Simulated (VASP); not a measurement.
## VASP 6.6.1 run: AgI

INCAR

```
PREC = Accurate
GGA = PE
ADDGRID = .TRUE.
EDIFF = 1E-7
NSW = 0
ISIF = 2
ISMEAR = 0
LWAVE = .FALSE.
NBANDS = 16
LCHARG = .FALSE.
IBRION = -1
LREAL = .FALSE.
LASPH = .TRUE.
ENCUT = 520
SIGMA = 0.5
NELM = 100
```

KPOINTS

```
KPOINTS created by Atomic Simulation Environment
0
Gamma
8 8 8
0 0 0
```

POSCAR

```
Ag I
 1.0000000000000000
    -0.0063292771000000    3.0562241797000000    3.0562241797000000
     3.0562241797000000   -0.0063292771000000    3.0562241797000000
     3.0562241797000000    3.0562241797000000   -0.0063292771000000
 Ag  I
   1   1
Cartesian
  0.0000000000000000  0.0000000000000000  0.0000000000000000
  3.0530595411500006  3.0530595411500010  3.0530595411500010
```

The recommended PBE PAW datasets give the neutral cell 18 valence electrons.

Command

```
mpirun -np 1 vasp_std
```

OSZICAR

```
N       E                     dE             d eps       ncg     rms          rms(c)
DAV:   1     0.901674216099E+02    0.90167E+02   -0.79480E+03  2120   0.969E+02
DAV:   2    -0.159245095987E+01   -0.91760E+02   -0.85234E+02  2600   0.199E+02
DAV:   3    -0.465681118225E+01   -0.30644E+01   -0.30582E+01  2536   0.374E+01
DAV:   4    -0.469409883520E+01   -0.37288E-01   -0.37286E-01  2928   0.405E+00
DAV:   5    -0.469454181747E+01   -0.44298E-03   -0.44298E-03  2664   0.331E-01    0.523E+00
DAV:   6    -0.460306713148E+01    0.91475E-01   -0.21761E-01  2440   0.660E+00    0.384E+00
DAV:   7    -0.460151555017E+01    0.15516E-02   -0.38231E-02  2272   0.122E+00    0.153E+00
DAV:   8    -0.460150774573E+01    0.78044E-05   -0.26683E-03  2736   0.464E-01    0.309E-01
DAV:   9    -0.460155748594E+01   -0.49740E-04   -0.34035E-04  2560   0.210E-01    0.708E-02
DAV:  10    -0.460155808382E+01   -0.59788E-06   -0.21307E-05  2624   0.568E-02    0.207E-02
DAV:  11    -0.460156609252E+01   -0.80087E-05   -0.17514E-05  2496   0.341E-02    0.176E-02
DAV:  12    -0.460156542039E+01    0.67213E-06   -0.15290E-06  2360   0.115E-02    0.108E-02
DAV:  13    -0.460156537731E+01    0.43080E-07   -0.17571E-07  2592   0.259E-03
   1 F= -.46015654E+01 E0= -.45956206E+01  d E =-.118895E-01
```

From OUTCAR

```
k-points           NKPTS =     65   k-points in BZ     NKDIM =     65   number of bands    NBANDS=     16

   NELECT =      18.0000    total number of electrons

   dimension x,y,z NGX =    32 NGY =   32 NGZ =   32
   dimension x,y,z NGXF=    64 NGYF=   64 NGZF=   64

  energy-cutoff  :      520.00
  volume of cell :       57.27
      direct lattice vectors                 reciprocal lattice vectors
    -0.006329277  3.056224180  3.056224180    -0.163093227  0.163431685  0.163431685
     3.056224180 -0.006329277  3.056224180     0.163431685 -0.163093227  0.163431685
     3.056224180  3.056224180 -0.006329277     0.163431685  0.163431685 -0.163093227

 k-points in reciprocal lattice and weights: KPOINTS created by Atomic Simulation Env
   0.00000000  0.00000000  0.00000000       0.002
   0.12500000  0.00000000 -0.00000000       0.012
   0.25000000  0.00000000 -0.00000000       0.012
   0.37500000 -0.00000000 -0.00000000       0.012
   0.50000000  0.00000000 -0.00000000       0.006
   0.12500000  0.12500000  0.00000000       0.012
   0.25000000  0.12500000  0.00000000       0.023
   0.37500000  0.12500000 -0.00000000       0.023
   ...

 E-fermi :   5.4305

 k-point     1 :       0.0000    0.0000    0.0000
  band No.  band energies     occupation
      1      -8.0971      2.00000
      2       1.6204      2.00000
      3       1.6204      2.00000
      4       1.6656      2.00000
      5       1.6656      2.00000
      6       1.6687      2.00000
      7       3.4873      2.00000
      8       3.4873      2.00000
      9       3.5057      2.00000
     10       5.8435      0.24273
     11      12.9599      0.00000
     12      12.9599      0.00000
     13      12.9954      0.00000
     14      14.1074      0.00000
     15      14.2644      0.00000
     16      14.2644      0.00000

 k-point     2 :       0.1250    0.0000   -0.0000
  band No.  band energies     occupation
      1      -8.0213      2.00000
      2       1.4371      2.00000
      3       1.4401      2.00000
      4       1.5507      2.00000
      5       1.6918      2.00000
      6       1.6938      2.00000
      7       2.8013      2.00000
      8       3.7299      2.00000
      9       3.7427      2.00000
     10       6.7099      0.00030
     11      11.8965      0.00000
     12      12.6226      0.00000
     13      12.6464      0.00000
     14      13.7099      0.00000
     15      13.7293      0.00000
     16      13.9772      0.00000

 k-point     3 :       0.2500    0.0000   -0.0000
  band No.  band energies     occupation
      1      -7.8260      2.00000
      2       0.9151      2.00000
      3       1.0969      2.00000
      4       1.1026      2.00000
      5       1.7651      2.00000
      6       1.7673      2.00000
      7       2.2574      2.00000
      8       4.2178      1.99940
      9       4.2246      1.99935
     10       7.8957      0.00000
     11      10.9018      0.00000
     12      11.4482      0.00000
     13      11.4673      0.00000
     14      13.8371      0.00000
     15      14.2341      0.00000
     16      14.2656      0.00000

 ...

  Total        0.2167239      0.2167239      0.2167239      0.0073792      0.0073792      0.0073792
  in kB        6.0629617      6.0629617      6.0629617      0.2064381      0.2064381      0.2064381
  external PRESSURE =       6.0629617 kB  Pullay stress =       0.0000000 kB

 POSITION                                       TOTAL-FORCE (eV/Angst)
 -----------------------------------------------------------------------------------
      0.00000      0.00000      0.00000        -0.000000      0.000000      0.000000
      3.05306      3.05306      3.05306         0.000000     -0.000000     -0.000000
 -----------------------------------------------------------------------------------
    total drift:                                0.000000     -0.000000     -0.000000

  FREE ENERGIE OF THE ION-ELECTRON SYSTEM (eV)
  ---------------------------------------------------
  free  energy   TOTEN  =        -4.6015653773 eV

  energy  without entropy=       -4.5896758325  energy(sigma->0) =       -4.59562060
```

It converged. Results: gap between bands v and c on the k mesh 0.68 eV; least direct gap on the k mesh 2.34 eV; pressure 0.6 GPa. Band v is the last that the valence electrons fill when counted band by band, and c is the next.

On sound settings PBE gives a gap of 0.67 eV on its mesh and a pressure of 0.7 GPa for the intended cell.

The run took about 55 s on one core of a shared host (Intel Xeon Platinum 8488C) and held 0.32 GiB at most.
